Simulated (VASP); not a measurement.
# O₃: screened Coulomb integrals of an active space by constrained RPA

O₃, molecule in box, 3 atoms in the cell.

| Functional | Screened Coulomb integral, mean over all pairs of target states (eV) | Bare Coulomb integral, mean over all pairs (eV) | Screened exchange between different states, mean (eV) | Bare exchange between different states, mean (eV) |
|---|---|---|---|---|
| LDA | 10.16 | 13.30 | 0.42 | 0.47 |
| PBE | 10.14 | 13.29 | 0.42 | 0.47 |
| r2SCAN | 10.41 | 13.32 | 0.42 | 0.47 |
| PBE0 | 10.59 | 13.23 | 0.41 | 0.46 |
| HSE06 | 10.45 | 13.23 | 0.41 | 0.46 |

Limits: the molecule sits in a small periodic box, whose images bear on all the integrals, and no larger one was tried.

## Input of the first row

INCAR.step1:
```
ALGO = Normal
EDIFF = 1E-7
ENCUT = 420
GGA = CA
ISMEAR = -1
LASPH = True
LCHARG = False
LWAVE = True
NELM = 150
PREC = Accurate
SIGMA = 0.02
```

INCAR.step2, as INCAR.step1 but for:
```
- ALGO = Normal
- NELM = 150
+ ALGO = Exact
+ LOPTICS = True
+ NBANDS = 129
+ NELM = 1
```

INCAR.step3:
```
ALGO = CRPA
ENCUT = 420
ENCUTGW = 90
GGA = CA
ISMEAR = -1
LASPH = True
LCHARG = False
LOCALIZED_BASIS = BLOCH
LWAVE = False
NBANDS = 132
NCRPA_BANDS = 9 10
NTARGET_STATES = 9 10
PREC = Accurate
PRECFOCK = Fast
SIGMA = 0.02
```

KPOINTS:
```
k-points
0
Gamma
  1 1 1
```

POSCAR:
```
O
1.0
    6.4700000000      0.0000000000      0.0000000000
    0.0000000000      6.3900000000      0.0000000000
    0.0000000000      0.0000000000      5.6600000000
O
3
Direct
    0.6134853200      0.3912832600      0.5582685500
    0.4469319900      0.4254460000      0.4577561800
    0.3865146800      0.6087167400      0.4417314500
```

Commands (each step's output is kept before the next begins):
```
cat potpaw_LDA.64/O_GW/POTCAR > POTCAR
cp INCAR.step1 INCAR
mpirun -np 4 vasp_std > vasp.out
cp INCAR.step2 INCAR
mpirun -np 4 vasp_std > vasp.out
cp INCAR.step3 INCAR
mpirun -np 4 vasp_std > vasp.out
```

Changes of the last row against the first:
```
(all steps)
- GGA = CA
+ GGA = PE
+ LHFCALC = True
+ HFSCREEN = 0.2
- cat potpaw_LDA.64/O_GW/POTCAR > POTCAR
+ cat potpaw_PBE.64/O_GW/POTCAR > POTCAR
```

VASP 6.6.1 took 77 s on 4 cores (Intel Xeon Platinum 8488C (Sapphire Rapids)), a shared host.
